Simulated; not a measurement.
**Gap and volume across the diamond alloy of Si and Ge**

Calculated with an electronic-structure code (density functional theory, PAW, plane waves); no spin–orbit coupling unless a column names it. Quasirandom and random supercells of 128 atoms; x is the share of Ge. The table shows one arrangement for each x. Volume and atoms (shape held) relaxed with PBEsol at the single k point (½, ½, ½); gaps are single points at Γ of the supercell, onto which other points of the small cell's zone fold.

At some x further arrangements ran; their HSE06 gaps differ by up to 0.02 eV.

A dash: not run, or no gap in that cell.

An indirect band minimum needn't fold onto Γ of this cell; where it doesn't, the gap shown is wider than the crystal's.

```
    x  volume per atom (Å³)  PBE gap (eV)  r²SCAN gap (eV)  HSE06 gap (eV)
0.062                 20.20             –                –            1.26
0.188                 20.49             –                –            1.22
0.250                 20.64             –                –               –
0.312                 20.80             –                –            1.17
0.383                 20.98             –                –            1.20
0.438                 21.12             –                –            1.14
0.562                 21.47             –             0.75            1.15
0.617                 21.62             –                –            1.17
0.688                 21.82             –                –               –
0.750                 22.02          0.37             0.65            1.07
0.820                 22.23          0.29             0.57            0.99
0.859                 22.36          0.28             0.55            0.97
0.938                 22.61             –                –            0.87
```

Question: Cells of this size of pure Si and Ge have HSE06 gaps of 1.31 and 0.82 eV. What bowing b fits E(x) = (1 − x)E₀ + xE₁ − b·x(1 − x) to the rows shown?

Answer: With Δ the straight line less the computed gap and w = x(1 − x):

```csv
x,line (eV),Δ (eV),w
0.062,1.28,0.02,0.058
0.188,1.22,0.00,0.153
0.312,1.16,-0.01,0.215
0.383,1.12,-0.08,0.236
0.438,1.10,-0.04,0.246
0.562,1.03,-0.12,0.246
0.617,1.01,-0.16,0.236
0.750,0.94,-0.13,0.188
0.820,0.91,-0.08,0.148
0.859,0.89,-0.08,0.121
0.938,0.85,-0.02,0.058
```

Least squares gives b = ΣwΔ/Σw² = -0.145/0.381 = -0.38 eV, with a residual of 0.05 eV (rms). A negative b is unusual for one kind of gap: it points to two kinds of gap, such as a direct and an indirect one, that cross along the series.

Question: Estimate the HSE06 gap and the volume of a cell at x = 0.867.

Answer: The fit gives (1 − 0.867) × 1.31 + 0.867 × 0.82 − (-0.38) × 0.115 = 0.93 eV. A straight line through the volumes, 19.95 + 2.76·x, gives 22.34 Å³. The run gave 0.95 eV and 22.38 Å³ per atom.

r²SCAN lies 0.41 eV under HSE06 on average here.

The HSE06 gap narrows from Si to Ge, but unevenly: it changes little through the middle of the series, with the rows at x = 0.383, 0.562 and 0.617 each above the one before, and falls faster towards Ge. The likely reason is a change of conduction-band valley. In Si the minimum lies along Γ–X, in Ge at L, and the L states drop more steeply as Ge is added. Both gaps are indirect, so the crossing suggested by the negative b is probably between these two valleys, not between a direct and an indirect gap. The fitted b then describes a kink smoothed by a parabola and isn't the bowing of either valley.

The Si end value is above the known gap of Si, probably because the folded points include L but miss the minimum near X. Such an error raises only the Si-like branch, which would move the apparent crossing towards Si and distort b. The gaps alone don't establish the valley character or locate the crossing.

Time and hardware: 39 of the runs behind this (inputs of 128 atoms) took 4.8 s to 15 min of wall time each (median 15 s), on one NVIDIA GB200 or GB300 GPU, with 8 threads of Arm Neoverse V2. For example: PBE single point (4 runs), 7.7 to 8.9 s each on one NVIDIA GB300 GPU, with 8 threads; r2SCAN single point (6 runs), 9.5 to 16 s each on one NVIDIA GB200 or GB300 GPU, with 8 threads; HSE06 single point (13 runs), 54 s to 4.8 min each on one NVIDIA GB200 or GB300 GPU, with 8 threads. Launch command of the longest: `dft run in.yaml --threads 8 --pin off --max-ram 118750MiB --runs-dir r --events-out ev --progress --plain --backend cuda --devices 0, --max-vram 170GiB`. Each time covers all that its run computed. The hosts were shared with other jobs. The program was a development build.
